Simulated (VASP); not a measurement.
# Si127C128 (a cell with a defect) in VASP: relaxation of the atoms with PBE

Aim: the relaxation of the atoms of Si127C128 (a cell with a defect) with PBE.

Program: VASP 6.6.1. These are calculated values, not measurements. Logs are shortened: lines on timing, memory, paths and dates and some standing lists are left out, and cuts for length are marked.

### Step 1. Starting point

The cell holds a defect, 255 atoms: a = 12.376 Å, b = 12.376 Å, c = 20.260 Å, α = 90.00°, β = 90.00°, γ = 120.00°.

The cell was built by a generator and needn't be a form met in nature.

### Step 2. Relaxation of the atoms, PBE, collinear spin, ferromagnetic start

File INCAR:

```
PREC     = Accurate       # precision mode
ENCUT    = 420            # plane-wave cutoff, eV
EDIFF    = 1E-5           # SCF threshold, eV
ISMEAR   = 0              # smearing method
SIGMA    = 0.01           # smearing width, eV
LREAL    = Auto         
LASPH    = T              # aspherical terms in the spheres
NELM     = 100            # most SCF steps
ALGO     = Normal         # electronic algorithm
ISIF     = 2              # what is computed and relaxed
LWAVE    = F              # write WAVECAR
LCHARG   = F              # write CHGCAR
ISPIN    = 2              # spin polarisation
MAGMOM   = 0 0 0 0 0 0 0 0 0 0 0 0 0 0 0 0 0 0 0 0 0 0 0 0 0 0 0 0 0 0 0 0 0 0 0 0 0 0 0 0 0 0 0 0 0 0 0 0 0 0 0 0 0 0 0 0 0 0 0 0 0 0 0 0 0 0 0 0 0 0 0 0 0 0 0 0 0 0 0 0 0 0 0 0 0 0 0 0 0 0 0 0 0 0 0 0 0 0 0 0 0 0 0 0 0 0 0 0 0 0 0 0 0 0 0 0 0 0 0 0 0 0 0 0 0 0 0 0.75 0.75 0 0 0 0 0 0 0.75 0 0 0 0 0 0 0 0 0 0 0 0 0 0 0 0 0 0 0 0 0 0 0 0 0 0 0 0 0 0 0 0.75 0 0 0 0 0 0 0 0 0 0 0 0 0 0 0 0 0 0 0 0 0 0 0 0 0 0 0 0 0 0 0 0 0 0 0 0 0 0 0 0 0 0 0 0 0 0 0 0 0 0 0 0 0 0 0 0 0 0 0 0 0 0 0 0 0 0 0 0 0 0 0 0 0 0 0 0 0 0 0 0 0 0 0 0 0 0 0 # initial moments
LORBIT   = 11             # projections on sites
NUPDOWN  = 3              # fixed moment
GGA      = PE             # functional
IBRION   = 2              # ionic algorithm
NSW      = 40             # ionic steps
EDIFFG   = -0.01          # ionic threshold
NELECT   = 1021         
ISYM     = 0            
NCORE    = 1            
LUSENCCL = F
```

File KPOINTS:

```
Automatic mesh
0
Gamma
  1 1 1
```

File POSCAR:

```
Si127C128
1.0
   12.3760000000      0.0000000000      0.0000000000
   -6.1880000000     10.7179303972      0.0000000000
    0.0000000000      0.0000000000     20.2600000000
Si C
127 128
Direct
    0.0000000000      0.0000000000      0.0000000000
    0.0000000000      0.0000000000      0.2500000000
    0.1666666667      0.0833333333      0.3750000000
    0.0000000000      0.0000000000      0.5000000000
    0.0833333333      0.1666666667      0.6250000000
    0.0000000000      0.0000000000      0.7500000000
[... 247 lines left out ...]
    0.7500000000      0.7500000000      0.8437500000
    0.9166666667      0.8333333333      0.9687500000
```

Potentials or basis: VASP PAW PBE potentials, release 64 (Si, C).

On the command line:

```console
$ cat potpaw_PBE.64/Si/POTCAR potpaw_PBE.64/C/POTCAR > POTCAR
$ mpirun -np 1 vasp_gam > vasp.out
```

OUTCAR:

```text
PREC = Accurate
   ENCUT = 420
   EDIFF = 1E-5
   ISMEAR = 0
   LREAL = Auto
   LASPH = T
   NELM = 100
   ISIF = 2
   ISPIN = 2
   LORBIT = 11
   NUPDOWN = 3
   GGA = PE
   IBRION = 2
   NSW = 40
   EDIFFG = -0.01
   NELECT = 1021
   ISYM = 0

 ion  position               nearest neighbor table
   1  0.000  0.000  0.000- 231 1.90 255 1.90 135 1.90 128 1.90   8 3.09  24 3.09  40 3.09 120 3.09
                            96 3.09  32 3.09 103 3.10  25 3.10 127 3.10 121 3.10   7 3.10
   2  0.000  0.000  0.250- 153 1.90 129 1.90 249 1.90 130 1.90  10 3.09  26 3.09  42 3.09 122 3.09
                            98 3.09  34 3.09  99 3.10  25 3.10 123 3.10   3 3.10 121 3.10
   3  0.167  0.083  0.375- 162 1.90 170 1.90 130 1.90 131 1.90  11 3.09  27 3.09  43 3.09 123 3.09
                            99 3.09  35 3.09  36 3.10  34 3.10  42 3.10  44 3.10   2 3.10   4 3.10
   4  0.000  0.000  0.500- 227 1.90 251 1.90 131 1.90 132 1.90  12 3.09  28 3.09  44 3.09 124 3.09
                           100 3.09  36 3.09  29 3.10  99 3.10 123 3.10   5 3.10   3 3.10 125 3.10
   5  0.083  0.167  0.625- 140 1.90 132 1.90 172 1.90 133 1.90  13 3.09  29 3.09  45 3.09 125 3.09
                           101 3.09  37 3.09  14 3.10  12 3.10   4 3.10   6 3.10  44 3.10  46 3.10
   6  0.000  0.000  0.750- 157 1.90 133 1.90 253 1.90 134 1.90  14 3.09  30 3.09  46 3.09 126 3.09
                           102 3.09  38 3.09 103 3.10  29 3.10   5 3.10 127 3.10   7 3.10 125 3.10
   7  0.167  0.083  0.875- 166 1.90 174 1.90 134 1.90 135 1.90  15 3.09  31 3.09  47 3.09 127 3.09
                           103 3.09  39 3.09  32 3.10  38 3.10  46 3.10  40 3.10   1 3.10   6 3.10
   8  0.000  0.250  0.000- 239 1.90 231 1.90 143 1.90 136 1.90   1 3.09  16 3.09  48 3.09  96 3.09
                            40 3.09 104 3.09 111 3.10   9 3.10 103 3.10  97 3.10  15 3.10
   9  0.083  0.417  0.125- 144 1.90 136 1.90 176 1.90 137 1.90  49 3.09  97 3.09  17 3.09  41 3.09
[... 363 lines left out ...]
 254  0.750  0.750  0.844-  95 1.90  87 1.90 127 1.90 126 1.90
 255  0.917  0.833  0.969-  24 1.90   1 1.90 120 1.90 127 1.90

IMPORTANT INFORMATION: All symmetrisations will be switched off!
NOSYMM: (Re-)initialisation of all symmetry stuff for point group C_1.

----------------------------------------------------------------------------------------

                                     Primitive cell

  volume of cell :    2687.3899

  direct lattice vectors                    reciprocal lattice vectors
    12.376000000  0.000000000  0.000000000     0.080801551  0.046650797 -0.000000000
    -6.188000000 10.717930397  0.000000000     0.000000000  0.093301595  0.000000000
     0.000000000  0.000000000 20.260000000     0.000000000 -0.000000000  0.049358342

  length of vectors
    12.376000000 12.376000000 20.260000000     0.093301595  0.093301595  0.049358342

  position of ions in fractional coordinates (direct lattice)
     0.000000000  0.000000000  0.000000000
     0.000000000  0.000000000  0.250000000
[... 90 lines left out ...]
  -------------------------------------------------------------------------------------
  Total        6.8066384      6.8065401    -11.2867863     -0.0000911     -0.0000049     -0.0000006
  in kB        4.0580051      4.0579465     -6.7289951     -0.0000543     -0.0000029     -0.0000004
  external PRESSURE =       0.4623188 kB  Pullay stress =       0.0000000 kB
[... 848 lines left out ...]
  FREE ENERGIE OF THE ION-ELECTRON SYSTEM (eV)
  ---------------------------------------------------
  free  energy   TOTEN  =     -1898.9809692617 eV

  energy  without entropy=    -1898.9809692617  energy(sigma->0) =    -1898.98096926

[... ionic steps 4 to 13 ...]

--------------------------------------- Ionic step       14  -------------------------------------------

 number of electron    1021.0000022 magnetization       3.0000000

------------------------ aborting loop because EDIFF is reached ----------------------------------------
[... 573 lines left out ...]
--------------------------------------- Ionic step       16  -------------------------------------------

 number of electron    1021.0000023 magnetization       3.0000000

 Free energy of the ion-electron system (eV)
  ---------------------------------------------------
  ext. energy  EPLUGINS =         0.00000000
  ---------------------------------------------------
  free energy    TOTEN  =     -1899.24129564 eV

  energy without entropy =    -1899.24129564  energy(sigma->0) =    -1899.24129564

 E-fermi :   7.9922     XC(G=0): -11.2578

 val. band max:        8.5491959014   @ k =   0.0000   0.0000   0.0000
 cond. band min:       9.3405994627   @ k =   0.0000   0.0000   0.0000
 fundamental gap:      0.7914035613
 Fermi energy:         8.6236117388

 spin component 1

 k-point     1 :       0.0000    0.0000    0.0000
  band No.  band energies     occupation
      1      -7.4475      1.00000
      2      -7.1454      1.00000
      3      -7.0875      1.00000
      4      -6.4120      1.00000
      5      -6.4069      1.00000
      6      -6.4069      1.00000
[... 514 lines left out ...]
    521      10.5507      0.00000
    522      10.6934      0.00000
 Fermi energy:         7.9921754962

 spin component 2

 k-point     1 :       0.0000    0.0000    0.0000
  band No.  band energies     occupation
      1      -7.4436      1.00000
      2      -7.1412      1.00000
      3      -7.0733      1.00000
      4      -6.4109      1.00000
      5      -6.4046      1.00000
      6      -6.4046      1.00000
[... 514 lines left out ...]
    521      10.5579      0.00000
    522      10.7037      0.00000
 [bands above 522 left out]

------------------------ aborting loop because EDIFF is reached ----------------------------------------

  FORCE on cell =-STRESS in cart. coord.  units (eV):
  Direction    XX          YY          ZZ          XY          YZ          ZX
  --------------------------------------------------------------------------------------
  -------------------------------------------------------------------------------------
  Total       14.5198126     14.5197319    -11.0667464     -0.0000597      0.0000029     -0.0000121
  in kB        8.6564718      8.6564237     -6.5978109     -0.0000356      0.0000017     -0.0000072
  external PRESSURE =       3.5716949 kB  Pullay stress =       0.0000000 kB
[... 10 lines left out ...]
 POSITION                                       TOTAL-FORCE (eV/Angst)
 -----------------------------------------------------------------------------------
      0.00000      0.00651      0.01118        -0.000006      0.002965     -0.001542
      6.18800     10.71764      5.04319        -0.000004     -0.005215      0.002577
      1.54416      0.89480      7.58754        -0.000180      0.000104      0.002329
      6.18800     10.71781     10.12334         0.000001      0.000369      0.006119
     -0.00000      1.78632     12.65951         0.000002     -0.000001     -0.001091
      0.00000      0.00046     15.19459         0.000000      0.001400     -0.003183
      1.54618      0.89364     17.73125         0.001287     -0.000743     -0.001122
     -1.54136      2.67623      0.01118         0.002569     -0.001482     -0.001543
     -1.53622      4.45446      2.53416         0.002936     -0.001011      0.000753
     10.82875      2.67963      5.04319        -0.004523      0.002612      0.002580
      0.00000      3.56936      7.58754        -0.000001     -0.000205      0.002327
     10.82889      2.67954     10.12334         0.000321     -0.000186      0.006115
     -1.54678      4.46540     12.66014         0.000672     -0.000491      0.000326
```

Run time: 63 min. Hardware: 1 × NVIDIA H100 80GB with 1 thread of AMD EPYC 7R13 (Zen 3), shared host; peak memory 2.9 GiB.

Results:

```
Free energy                                           : -1899.2413 eV
Energy gained by relaxing                             : 3.4 meV/atom
Ionic steps                                           : 16
Largest force after relaxing                          : 0.008 eV/Å
Net moment                                            : 3.00 μB per cell
Site moments                                          : Si -0.01, -0.00, +0.00, +0.01; C +0.30, +0.32, +0.02, +0.00, -0.00, +0.03 μB
Valence electrons inside the program's atomic spheres : Si 1.67, 1.66, 1.68; C 2.49, 2.54, 2.55
```

The path:
| step | energy change (eV) | largest force (eV/Å) | pressure (GPa) |
| --- | --- | --- | --- |
| 1 | 0.0000 | 2.0064 | 0.05 |
| 2 | -0.3528 | 1.1432 | 0.26 |
| 3 | -0.6092 | 0.8936 | 0.15 |
| 4 | -0.7697 | 0.3987 | 0.24 |
| 5 | -0.7709 | 0.3538 | 0.25 |
| 6 | -0.8415 | 0.1219 | 0.31 |
| 7 | -0.8420 | 0.1306 | 0.31 |
| 8 | -0.8605 | 0.0975 | 0.34 |
| 9 | -0.8605 | 0.0967 | 0.34 |
| 10 | -0.8675 | 0.0418 | 0.35 |
| 11 | -0.8675 | 0.0422 | 0.35 |
| 12 | -0.8689 | 0.0247 | 0.35 |
| 13 | -0.8689 | 0.0225 | 0.35 |
| 14 | -0.8694 | 0.0111 | 0.36 |
| 15 | -0.8694 | 0.0116 | 0.36 |
| 16 | -0.8695 | 0.0083 | 0.36 |

Caveat: the cell carries a net charge on a neutralising background, which shifts energy and pressure; the cell is charged against a uniform background, so pressure and absolute levels hang on convention; the cutoff is under 1.25 times the usual one of these potentials, so pressure, stress and relaxed cells hold a basis-set (Pulay) error; the total moment is fixed, so each spin has its own Fermi level.
